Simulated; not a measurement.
# Relaxing LaP in the rocksalt structure

**The experiment.** The Crystallography Open Database holds a cell as deposited of cubic LaP (space group Fm-3m), temperature not stated (1991): a = 6.025 Å, 27.34 Å³/atom.

Method: r²SCAN, scalar-relativistic; no spin polarisation; PAW, 500 eV, Γ-centred 10×10×10 mesh, 0.05 eV Gaussian smearing. The datasets are the program's generated set soft_2.

The start was a prototype's sites filled with these elements; the Crystallography Open Database holds the compound in this structure.

The start, 1 % over the database's volume:

```
La P
1.0
     0.00000    3.02251    3.02251
     3.02251    0.00000    3.02251
     3.02251    3.02251    0.00000
La P
1 1
Cartesian
  3.0225 3.0225 3.0225
  0.0000 0.0000 0.0000
```

The runs in order:

```
run        level    k-mesh        kind  V (Å³/atom)  P (GPa)  E − E(final) (meV/atom)  gap on the mesh (eV)
  1  PBE, 420 eV     6×6×6  fixed cell        27.61      0.3                        –                 metal
  2  PBE, 420 eV     6×6×6  fixed cell        27.72      0.0                        –                 metal
  3       r²SCAN  10×10×10  fixed cell        27.72      0.7                      0.6                  0.08
  4       r²SCAN  10×10×10  fixed cell        27.86      0.3                      0.1                  0.10
  5       r²SCAN  10×10×10  fixed cell        27.98      0.0                      0.0                  0.11
```

The cell is relaxed to zero pressure at this level.

The final structure (symmetry read at 0.01 Å). Symmetry: Fm-3m, No. 225, cubic system. Conventional cell: a = 6.072 Å, b = 6.072 Å, c = 6.072 Å, α = 90.00°, β = 90.00°, γ = 90.00°. Around La (site symmetry m-3m) lie 6 P at 3.04 Å. P (site symmetry m-3m) has 6 La at 3.04 Å as nearest neighbours. (Shells end 15 % past the nearest neighbour.)

- At the final geometry the gap, band path included, is 0.11 eV (close to the smearing width).
- The equation of state gives B0 = 76 GPa and B0′ = 3.9.
- The elastic tensor is positive definite (smallest eigenvalue 37 GPa).
- Against the elements' standard states, run alike and uncorrected, the formation energy is -1.82 eV/atom.

**What lies behind the numbers.**

Formal charges La³⁺, P³⁻ balance and leave closed shells on every ion, so a band insulator is expected, and the gap is 0.11 eV (close to the smearing width).

Bader charges against formal ones: La +1.73 (+3), P −1.73 (−3). The cations give up 58 % of the formal charge; Bader charges stay under formal ones because the anions' density reaches into the cations' basins, the more so the higher the formal charge and the softer the anion.

**Against experiment.** r²SCAN gives 6.072 Å and 27.98 Å³/atom, +2.4 % in volume (+0.8 % in length) from the database's cell. The static lattice lacks zero-point motion and thermal expansion, roughly 0.6 to 1.5 % in volume at 300 K (room temperature assumed) by Grüneisen's rule, γ·3k_BT/(B0·V0) with γ of 1 to 2.5, so this level's own overestimate is larger than the figure, nearer 2.9 to 3.8 %.

These numbers lack spin–orbit coupling.

Wall time of the runs with 2 atoms in the input, where recorded: PBE single point (2 runs), 0.25 to 0.26 s each; r2SCAN single point (9 runs), 0.96 to 4.9 s each; r2SCAN elastic-constant run, 11 s. They ran on 2 threads of AMD EPYC 9R45 (Zen 5). Launch command: `dft run input.yaml --threads 2 --pin off --max-ram 3072MiB --backend cpu --events-out ev --progress --plain --runs-dir out`. This isn't a like-for-like benchmark. The hosts were shared with other jobs. The program was a development build.
